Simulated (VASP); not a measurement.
AlFe: relaxation of the atoms with PBE

AlFe, a slab with vacuum:

```xyz
8
Lattice="2.8400 0.0000 0.0000 0.0000 4.0164 0.0000 0.0000 0.0000 20.0245" Properties=species:S:1:pos:R:3 pbc="T T T"
Fe    0.0000    0.0000    7.0000
Fe    0.0000    2.0082    9.0082
Fe    0.0000    0.0000   11.0164
Fe    0.0000    2.0082   13.0245
Al    1.4200    2.0082    7.0000
Al    1.4200    0.0000    9.0082
Al    1.4200    2.0082   11.0164
Al    1.4200    0.0000   13.0245
```

The cell was built by a generator and needn't be a form met in nature.

* Program: VASP 6.6.1
* Task: relaxation of the atoms
* Functional: PBE
* Potentials or basis: VASP PAW PBE potentials, release 64 (Fe, Al)
* Cutoff: 520 eV
* k mesh: 14 × 10 × 1
* Occupations: methfessel-paxton, width 0.1 eV
* Spin: no spin polarisation
* Dipole correction: yes
* Further INCAR settings: ALGO = Normal; EDIFF = 1e-07; IBRION = 2; EDIFFG = -0.01; NSW = 90

The energy gained by relaxing is 5.0 meV/atom. The ionic steps are 14 and the band gap on the k mesh is none (metal or under the smearing width).

Forces in eV/Å, atoms in the order of the input:
```
Fe   0.000  0.000  0.000
Fe   0.000  0.000  0.002
Fe   0.000  0.000 -0.002
Fe   0.000  0.000  0.000
Al   0.000  0.000  0.000
Al   0.000  0.000 -0.001
Al   0.000  0.000  0.001
Al   0.000  0.000  0.000
```

Step by step:
| step | energy change (eV) | largest force (eV/Å) | pressure (GPa) |
| --- | --- | --- | --- |
| 1 | 0.0000 | 0.3972 | 0.15 |
| 2 | -0.0139 | 0.2622 | -0.02 |
| 3 | -0.0195 | 0.2330 | -0.19 |
| 4 | -0.0276 | 0.1575 | -0.34 |
| 5 | -0.0305 | 0.1491 | -0.50 |
| 6 | -0.0344 | 0.1013 | -0.65 |
| 7 | -0.0367 | 0.0925 | -0.93 |
| 8 | -0.0368 | 0.0768 | -0.88 |
| 9 | -0.0380 | 0.0576 | -0.85 |
| 10 | -0.0392 | 0.0455 | -0.79 |
| 11 | -0.0393 | 0.0609 | -0.77 |
| 12 | -0.0398 | 0.0266 | -0.74 |
| 13 | -0.0398 | 0.0112 | -0.74 |
| 14 | -0.0399 | 0.0024 | -0.73 |

Final structure:
```xyz
8
Lattice="2.8400 0.0000 0.0000 0.0000 4.0164 0.0000 0.0000 0.0000 20.0245" Properties=species:S:1:pos:R:3 pbc="T T T"
Fe    0.0000    0.0000    7.0265
Fe    0.0000    2.0082    8.9632
Fe    0.0000    0.0000   11.0614
Fe    0.0000    2.0082   12.9980
Al    1.4200    2.0082    6.8769
Al    1.4200    0.0000    9.0396
Al    1.4200    2.0082   10.9850
Al    1.4200    0.0000   13.1476
```

Levels at points of the mesh, in eV from the Fermi level:
| k point | band 20 | band 21 | band 22 | band 23 | band 24 | band 25 |
| --- | --- | --- | --- | --- | --- | --- |
| (0.00, 0.00, 0.00) | -0.11 | -0.05 | -0.04 | -0.04 | 0.01 | 0.10 |
| (0.50, 0.00, 0.00) | 0.19 | 0.53 | 0.58 | 0.64 | 1.33 | 1.45 |
| (0.00, 0.50, 0.00) | -0.44 | 0.02 | 0.02 | 0.18 | 0.19 | 0.23 |
| (0.50, 0.50, 0.00) | -0.39 | -0.36 | -0.35 | 0.17 | 0.17 | 0.75 |

Run time: 22 min on 2 MPI ranks on AMD EPYC 9R45 (Zen 5) (shared host), peak memory 0.46 GiB a rank.

Spin polarisation is off, so any magnetic state and its effect on volume and gap are missing.
